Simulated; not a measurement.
A plane-wave run on LaNiO$_{3}$

The input, for the program (plane waves, PAW):

```yaml
crystal:
  lattice:
    - [3.89303377, 0.0, 0.0]
    - [0.0, 3.89303377, 0.0]
    - [0.0, 0.0, 7.78606754]
  atoms:
    - { symbol: Ni, position: [0.0, 0.0, 0.0] }
    - { symbol: Ni, position: [0.0, 0.0, 0.5] }
    - { symbol: O, position: [0.5, 0.0, 0.0] }
    - { symbol: O, position: [0.5, 0.0, 0.5] }
    - { symbol: O, position: [0.0, 0.5, 0.0] }
    - { symbol: O, position: [0.0, 0.5, 0.5] }
    - { symbol: O, position: [0.0, 0.0, 0.25] }
    - { symbol: O, position: [0.0, 0.0, 0.75] }
    - { symbol: La, position: [0.5, 0.5, 0.25] }
    - { symbol: La, position: [0.5, 0.5, 0.75] }
kpoints:
  mp_grid: { grid: [6, 6, 3], shift: [0, 0, 0] }
magnetization:
  spin_polarized: false
scf:
  occupations: { method: fermi_dirac, width: 0.0288 }
  lower_state_search: "off"
  max_iter: 200
hamiltonian:
  pseudopotentials: { kind: paw }
  xc: pbe
basis:
  ecutwfc: 420
  fft_grid_basis: typed
output:
  forces: true
  stress: true
  eigenvalues: true
  bader: true
  populations: true
  elf: true
  write_potential: true
  volumetric_format: npy
  dos:
    e_range: [-12, 8]
    de: 0.05
    projected: { site_lists: { La: [La], Ni: [Ni], O: [O] } }
checkpoint:
  read: saved_state
```

The saved state is an earlier solution for the same cell, perhaps on another mesh. 

Output (shortened):

```
La: projections on atomic orbitals take those of the free atom [Kr 4d10] 4f0 5s2 5p6 5d1 6s2, of charge +0.00 (hamiltonian.pseudopotentials.projection_atoms); the dataset's partial waves leave at most 1.9e-5 of an orbital's norm unspanned inside its sphere
Pseudopotentials: kind: paw
Pseudopotential: Ni, paw, valence charge 18, recommended cutoff 420 eV (normal), Ni.paw
Pseudopotential: O, paw, valence charge 6, recommended cutoff 420 eV (normal), O.paw
Pseudopotential: La, paw, valence charge 11, recommended cutoff 420 eV (normal), La.paw
Functional definition: PBE
  exchange = pbe_x(kappa = kappa, mu = beta*pi^2/3)
  correlation = pbe_c(beta = beta)
Crystal: 10 atoms, lattice volume = 118.003 Å³
Basis set: ecut = 420 eV, 2355 PW (Γ), exchange–correlation on 54×54×108 points (8 copies of the dense FFT grid, shifted against one another)
Bands: 57, of which v1, the nominal top of the filled ones, is band 47 counted from 1 (46 counted from 0)
Symmetry: 32 space group operations
Space group: Pm-3m (ITA 221), of the structure as read, at distance tolerance 4.9e-5 Å
k-points: 20 of 108
Initial density: read from a saved state, or passed on in memory by an earlier SCF of this step, an earlier step, the calling program or the single point that the run made first
Functional: x = pbe(κ = 0.804, μ = 0.2195), c = pbe(β = 0.0667)
SCF iter   1: F=—  Δρ=9.44e-3  dr2=6.78e-2
SCF iter   2: F=—  Δρ=3.72e-3  dr2=1.42e-2
SCF iter   3: F=—  Δρ=9.84e-4  dr2=1.63e-3
SCF iter   4: F=—  Δρ=4.30e-4  dr2=1.16e-4
SCF iter   5: F=—  Δρ=1.97e-4  dr2=4.90e-5
SCF iter   6: F=—  Δρ=4.51e-5  dr2=2.64e-6
SCF iter   7: F=—  Δρ=2.72e-5  dr2=7.60e-7
SCF iter   8: F=-27590.5709 eV  Δρ=5.96e-6  dr2=3.56e-8
Free energy (F): -27590.5709 eV
Harris-Foulkes:  -27590.5709 eV  (|F-HF|=2.88e-9)
Internal energy: -27590.5605 eV  (E = F + TS)
E sigma→0 (E₀):  -27590.5657 eV
Entropy (-TS):   -0.0104 eV (-1.039 meV/atom)
Fermi energy:    12.6868 eV
--- Per-component energies (eV) ---
  E_band       = -667.1673
  E_kinetic    = 1979.8277
  E_local      = -11799.7571  (includes V_loc(G=0)·N_el)
  E_nonlocal   = 1749.6376
  E_hartree    = 4928.3997
  E_xc         = -888.8852
  E_vxc        = -1076.1258  (∫ρ·V_xc dr)
  E_paw        = -15033.0505  (= ΣΔE_a)
  E_vpaw       = -1377.5769  (= ΣTr[D̂ρ^β])
  E_aug_tail   = 0.0155  (compensation charges beyond the density's cutoff)
  E_ewald      = -8526.7483
  E_smearing   = -0.0104  (= −TS)
--- Stress (GPa, compression-positive) ---
       -7.5373       0.0000       0.0000
        0.0000      -7.5373       0.0000
        0.0000       0.0000      -7.5376
  P = ⅓ Tr σ = -7.5374 GPa (-75.374 kbar)
--- Löwdin populations: 10 sites ---
  site symbol       q [e]
     0     Ni     16.8005
     1     Ni     16.8005
     2      O      6.6721
     3      O      6.6721
     4      O      6.6721
     5      O      6.6721
     6      O      6.6721
     7      O      6.6721
     8     La     10.0371
     9     La     10.0371
  spilling = 0.0031 (of n_electrons = 94.0000)
--- Bader charges: 10 sites ---
  site symbol  charge [e]  shift [e]
     0     Ni      1.2853     0.0107
     1     Ni      1.2853     0.0107
     2      O     -1.1316     0.0036
     3      O     -1.1316     0.0036
     4      O     -1.1316     0.0036
     5      O     -1.1316     0.0036
     6      O     -1.1316     0.0036
     7      O     -1.1316     0.0036
     8     La      2.1095     0.0000
     9     La      2.1095     0.0000
```

Origin: a known structure type with other elements, at an estimated volume, so it need not be a known compound. Caveats: no spin polarisation, so a magnetic state may lie lower; f levels without a U or exact exchange are poorly placed.

The run behind this (10 atoms in its input) took 32 s of wall time on 2 threads (processor not recorded). The program was a development build.
